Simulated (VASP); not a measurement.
# ZrSe2 in VASP: single point with PBE+D3(BJ)

Aim: the single point of ZrSe2 with PBE+D3(BJ).

Everything below comes from runs of VASP 6.6.1. Logs are shortened: lines on timing, memory, paths and dates and some standing lists are left out, and cuts for length are marked.

## 1. Starting point

The cell holds a slab with vacuum, 3 atoms: a = 3.755 Å, b = 3.755 Å, c = 26.560 Å, α = 90.00°, β = 90.00°, γ = 120.00°.

The cell was built by a generator and needn't be a form met in nature.

## 2. Single point, PBE+D3(BJ)

Input file INCAR:

```
  PREC = Accurate
  ENCUT = 520
  EDIFF = 1E-7
  ISMEAR = 0
  SIGMA = 0.04
  LREAL = F
  LASPH = T
  NELM = 100
  ALGO = Fast
  ISIF = 2
  LWAVE = F
  LCHARG = T
  LDIPOL = T
  IDIPOL = 3
  DIPOL = 0.5 0.5 0.344
  GGA = PE
  IVDW = 12
  LELF = T
  LVHAR = T
  LVACPOTAV = T
  NBANDS = 19
```

Input file KPOINTS:

```
Automatic mesh
0
Gamma
  12 12 1
```

Input file POSCAR:

```
ZrSe2
1.0
    3.7545335657      0.0000000000      0.0000000000
   -1.8772667829      3.2515214473      0.0000000000
    0.0000000000      0.0000000000     26.5600000000
Se Zr
2 1
Direct
    0.3333333333      0.6666666667      0.2842888841
    0.6666666667      0.3333333333      0.4041605035
    0.0000000000      0.0000000000      0.3443008156
```

Potentials or basis: VASP PAW PBE potentials, release 64 (Se, Zr_sv).

Run with:

```sh
$ cat potpaw_PBE.64/Se/POTCAR potpaw_PBE.64/Zr_sv/POTCAR > POTCAR
$ mpirun -np 1 vasp_std > vasp.out
```

OUTCAR:

```text
PREC = Accurate
   ENCUT = 520
   EDIFF = 1E-7
   ISMEAR = 0
   LREAL = F
   LASPH = T
   NELM = 100
   ISIF = 2
   GGA = PE
   IVDW = 12
 IVDW          = 12

 ion  position               nearest neighbor table
   1  0.333  0.667  0.284-   3 2.69   3 2.69   3 2.69
   2  0.667  0.333  0.404-   3 2.69   3 2.69   3 2.69
   3  0.000  0.000  0.344-   2 2.69   2 2.69   2 2.69   1 2.69   1 2.69   1 2.69

  LATTYP: Found a hexagonal cell.
 ALAT       =     3.7545335657
 C/A-ratio  =     7.0741144100

  Lattice vectors:

 A1 = (   3.7545335657,   0.0000000000,   0.0000000000)
 A2 = (  -1.8772667829,   3.2515214473,   0.0000000000)
 A3 = (   0.0000000000,   0.0000000000,  26.5600000000)

Analysis of symmetry for initial positions (statically):
=====================================================================
 Subroutine PRICEL returns:
 Original cell was already a primitive cell.

 Routine SETGRP: Setting up the symmetry group for a
 hexagonal supercell.

 Subroutine GETGRP returns: Found  6 space group operations
 (whereof  6 operations were pure point group operations)
 out of a pool of 24 trial point group operations.

The static configuration has the point symmetry C_3v.

Analysis of symmetry for dynamics (positions and initial velocities):
=====================================================================
 Subroutine PRICEL returns:
 Original cell was already a primitive cell.

 Routine SETGRP: Setting up the symmetry group for a
 hexagonal supercell.

 Subroutine GETGRP returns: Found  6 space group operations
 (whereof  6 operations were pure point group operations)
 out of a pool of 24 trial point group operations.

The dynamic configuration has the point symmetry C_3v.

 Subroutine INISYM returns: Found  6 space group operations
 (whereof  6 operations are pure point group operations),
 and found     1 'primitive' translations

----------------------------------------------------------------------------------------

                                     Primitive cell

  volume of cell :     324.2431

  direct lattice vectors                    reciprocal lattice vectors
     3.754533566  0.000000000  0.000000000     0.266344669  0.153774166  0.000000000
    -1.877266783  3.251521447  0.000000000     0.000000000  0.307548333  0.000000000
     0.000000000  0.000000000 26.560000000     0.000000000  0.000000000  0.037650602

  length of vectors
     3.754533566  3.754533566 26.560000000     0.307548333  0.307548333  0.037650602

  position of ions in fractional coordinates (direct lattice)
     0.333333333  0.666666667  0.284288884
     0.666666667  0.333333333  0.404160504
     0.000000000  0.000000000  0.344300816

  ion indices of the primitive-cell ions
   primitive index   ion index
                 1           1
                 2           2
                 3           3

----------------------------------------------------------------------------------------

 KPOINTS: Automatic mesh

Automatic generation of k-mesh.
 Grid dimensions read from file:
 generate k-points for:   12   12    1

 Generating k-lattice:

  Cartesian coordinates                     Fractional coordinates (reciprocal lattice)
     0.022195389  0.012814514  0.000000000     0.083333333  0.000000000  0.000000000
     0.000000000  0.025629028  0.000000000     0.000000000  0.083333333  0.000000000
     0.000000000  0.000000000  0.037650602     0.000000000  0.000000000  1.000000000

  Length of vectors
     0.025629028  0.025629028  0.037650602

  Shift w.r.t. Gamma in fractional coordinates (k-lattice)
     0.000000000  0.000000000  0.000000000

 Subroutine IBZKPT returns following result:
 ===========================================

 Found     19 irreducible k-points:

 Following reciprocal coordinates:
            Coordinates               Weight
  0.000000  0.000000  0.000000      1.000000
  0.083333  0.000000  0.000000      6.000000
  0.166667  0.000000  0.000000      6.000000
  0.250000  0.000000  0.000000      6.000000
  0.333333  0.000000  0.000000      6.000000
  0.416667  0.000000  0.000000      6.000000
[... 11 lines left out ...]
  0.333333  0.250000  0.000000     12.000000
  0.333333  0.333333  0.000000      2.000000
   k-points           NKPTS =     19   k-points in BZ     NKDIM =     19   number of bands    NBANDS=     19
   number of dos      NEDOS =    301   number of ions     NIONS =      3
   total plane-waves  NPLWV = 156800
   dimension x,y,z NGX =    28 NGY =   28 NGZ =  200
   dimension x,y,z NGXF=    56 NGYF=   56 NGZF=  400
   ions per type =               2   1
   NGX,Y,Z   is equivalent  to a cutoff of  12.40, 12.40, 12.52 a.u.
   NGXF,Y,Z  is equivalent  to a cutoff of  24.80, 24.80, 25.04 a.u.
 SYSTEM =  unknown system
   PREC   = accura    normal or accurate (medium, high low for compatibility)
   ISTART =      0    job   : 0-new  1-cont  2-samecut
   ICHARG =      2    charge: 1-file 2-atom 10-const
   ISPIN  =      1    spin polarized calculation?
   LNONCOLLINEAR =      F non collinear calculations
   LSORBIT =      F    spin-orbit coupling
   LASPH  =      T    aspherical Exc in radial PAW
   ENCUT  =  520.0 eV  38.22 Ry    6.18 a.u.   6.98  6.98 49.38*2*pi/ulx,y,z
   NELM   =    100;   NELMIN=  2; NELMDL= -5     # of ELM steps
   EDIFF  = 0.1E-06   stopping-criterion for ELM
   LREAL  =      F    real-space projection
   EDIFFG = 0.1E-05   stopping-criterion for IOM
   NSW    =      0    number of steps for IOM
   IBRION =     -1    ionic relax: 0-MD 1-quasi-New 2-CG
   NFREE  =      0    steps in history (QN), initial steepest desc. (CG)
   ISIF   =      2    stress and relaxation
   ISYM   =      2    0-nonsym 1-usesym 2-fastsym
   POTIM  = 0.5000    time-step for ionic-motion
   TEBEG  =    0.0;   TEEND  =   0.0 temperature during run
   PSTRESS=    0.0 pullay stress
   NELECT =      24.0000    total number of electrons
   NUPDOWN=      -1.0000    fix difference up-down
   EMIN   =  10.00;   EMAX   =-10.00  energy-range for DOS
   EFERMI =   0.00;   METHOD = LEGACY
   ISMEAR =     0;   SIGMA  =   0.04  broadening in eV -4-tet -1-fermi 0-gaus
   EFERMI_NEDOS =   21; number of points for ismear=-14 and -15
   IALGO  =     68    algorithm
   IMIX   =      4    mixing-type and parameters
     AMIX     =   0.40;   BMIX     =  1.00
     AMIX_MAG =   1.60;   BMIX_MAG =  1.00
  volume/ion in A,a.u.               =     108.08       729.37
  Fermi-wavevector in a.u.,A,eV,Ry     =   0.687366  1.298934  6.428381  0.472473
  Thomas-Fermi vector in A             =   1.767861
   LORBIT       =      0    0 simple, 1 ext, 2 COOP (PROOUT), +10 PAW based schemes
   GGA     = PE    functional components
   LHFCALC =     F    Hartree Fock is set to
   AEXX    =    0.0000 exact exchange contribution
   IVDW    =    12    specifies the selected vdW correction
   LEPSILON=     F    determine dielectric tensor
   LRPA    =     F    only Hartree local field effects (RPA)
 non-spin polarized calculation
 RMM-DIIS sequential band-by-band and
 Gauss-broadening in eV      SIGMA  =   0.04
  energy-cutoff  :      520.00
  volume of cell :      324.24
 maximum number of plane-waves:      8771
 NGX is ok and might be reduce to    28
   NGX = 13   NGY = 13   NGZ = 99

 number of electron      24.0000000 magnetization

 dipolmoment           0.000000      0.000000     -0.000652 electrons x Angstroem

 Free energy of the ion-electron system (eV)
  ---------------------------------------------------
  ext. energy  EPLUGINS =         0.00000000
  ---------------------------------------------------
  free energy    TOTEN  =       -19.58433956 eV

  energy without entropy =      -19.58433956  energy(sigma->0) =      -19.58433956

 E-fermi :  -3.0172     XC(G=0):  -2.6182

 val. band max:       -3.1956738584   @ k =   0.0000   0.0000   0.0000
 cond. band min:      -2.8121715554   @ k =   0.5000   0.0000   0.0000
 fundamental gap:      0.3835023030
 Fermi energy:        -3.0171882150

 k-point     1 :       0.0000    0.0000    0.0000
  band No.  band energies     occupation
      1     -52.6385      2.00000
      2     -30.6864      2.00000
      3     -30.5710      2.00000
      4     -30.5710      2.00000
      5     -16.2372      2.00000
      6     -15.3482      2.00000
[... 11 lines left out ...]
     18       1.2988      0.00000
     19       2.0636      0.00000

 k-point     2 :       0.0833    0.0000    0.0000
  band No.  band energies     occupation
      1     -52.6375      2.00000
      2     -30.6832      2.00000
      3     -30.5846      2.00000
      4     -30.5739      2.00000
      5     -16.1740      2.00000
      6     -15.3446      2.00000
[... 11 lines left out ...]
     18       1.5568      0.00000
     19       2.1205      0.00000

 k-point     3 :       0.1667    0.0000    0.0000
  band No.  band energies     occupation
      1     -52.6350      2.00000
      2     -30.6746      2.00000
      3     -30.6217      2.00000
      4     -30.5819      2.00000
      5     -15.9974      2.00000
      6     -15.3335      2.00000
[... 11 lines left out ...]
     18       2.1056      0.00000
     19       2.4497      0.00000

 k-point     4 :       0.2500    0.0000    0.0000
  band No.  band energies     occupation
      1     -52.6316      2.00000
      2     -30.6738      2.00000
      3     -30.6606      2.00000
      4     -30.5928      2.00000
      5     -15.7499      2.00000
      6     -15.3102      2.00000
[... 297 lines left out ...]
     18       3.9082      0.00000
     19       3.9559      0.00000

 k-point    18 :       0.3333    0.2500    0.0000
  band No.  band energies     occupation
      1     -52.6234      2.00000
      2     -30.7334      2.00000
      3     -30.6749      2.00000
      4     -30.6338      2.00000
      5     -15.2236      2.00000
      6     -15.1174      2.00000
[... 11 lines left out ...]
     18       3.9395      0.00000
     19       4.0753      0.00000

 k-point    19 :       0.3333    0.3333    0.0000
  band No.  band energies     occupation
      1     -52.6229      2.00000
      2     -30.7083      2.00000
      3     -30.7080      2.00000
      4     -30.6324      2.00000
      5     -15.1553      2.00000
      6     -15.1432      2.00000
[... 11 lines left out ...]
     18       4.0650      0.00000
     19       5.0901      0.00000

------------------------ aborting loop because EDIFF is reached ----------------------------------------

 vacuum level on the upper side and lower side of the slab       (xc-potential included)        -0.066        -0.058

 Edisp (eV)   -0.81923

 E8    (eV) :    -0.3931

  FORCE on cell =-STRESS in cart. coord.  units (eV):
  Direction    XX          YY          ZZ          XY          YZ          ZX
  --------------------------------------------------------------------------------------
  -------------------------------------------------------------------------------------
  Total       0.07448     0.07448     0.10663    -0.00000    -0.00000    -0.00000
  in kB       0.36803     0.36803     0.52688    -0.00000    -0.00000    -0.00000
  external pressure =        0.42 kB  Pullay stress =        0.00 kB

 VOLUME and BASIS-vectors are now :
 -----------------------------------------------------------------------------
  energy-cutoff  :      520.00
  volume of cell :      324.24
      direct lattice vectors                 reciprocal lattice vectors
     3.754533566  0.000000000  0.000000000     0.266344669  0.153774166  0.000000000
    -1.877266783  3.251521447  0.000000000     0.000000000  0.307548333  0.000000000
     0.000000000  0.000000000 26.560000000     0.000000000  0.000000000  0.037650602

 POSITION                                       TOTAL-FORCE (eV/Angst)
 -----------------------------------------------------------------------------------
     -0.00000      2.16768      7.55071        -0.000000      0.000000     -0.023582
      1.87727      1.08384     10.73450         0.000000     -0.000000      0.051896
      0.00000      0.00000      9.14463        -0.000000      0.000000     -0.028314
 -----------------------------------------------------------------------------------
    total drift:                                0.000000      0.000000     -0.000342

  FREE ENERGIE OF THE ION-ELECTRON SYSTEM (eV)
  ---------------------------------------------------
  free  energy   TOTEN  =       -20.4035661343 eV

  energy  without entropy=      -20.4035661343  energy(sigma->0) =      -20.40356613

 vacuum level on the upper side and lower side of the slab         2.320         2.330
```

It took 7 min on 1 thread of Intel Xeon Platinum 8175M at 2.50GHz (Skylake/Cascade Lake), shared host; peak memory 0.46 GiB.

Results:

```
Free energy                            : -20.4036 eV
Largest force                          : 0.052 eV/Å
Band gap on the k mesh                 : 0.38 eV, indirect (least direct gap 1.10 eV)
Dispersion energy per atom             : -0.273 eV
Ionisation potential of the upper face : 5.52 eV
```

Forces in eV/Å, atoms in the order of the input:
```
Se   0.000  0.000 -0.024
Se   0.000  0.000  0.052
Zr   0.000  0.000 -0.028
```

Levels at points of the mesh, in eV from the valence-band top:
| k point | band 10 | band 11 | band 12 | band 13 | band 14 | band 15 |
| --- | --- | --- | --- | --- | --- | --- |
| (0.00, 0.00, 0.00) | -1.25 | 0.00 | 0.00 | 1.10 | 1.10 | 1.63 |
| (0.50, 0.00, 0.00) | -2.49 | -1.58 | -1.06 | 0.38 | 2.65 | 3.04 |
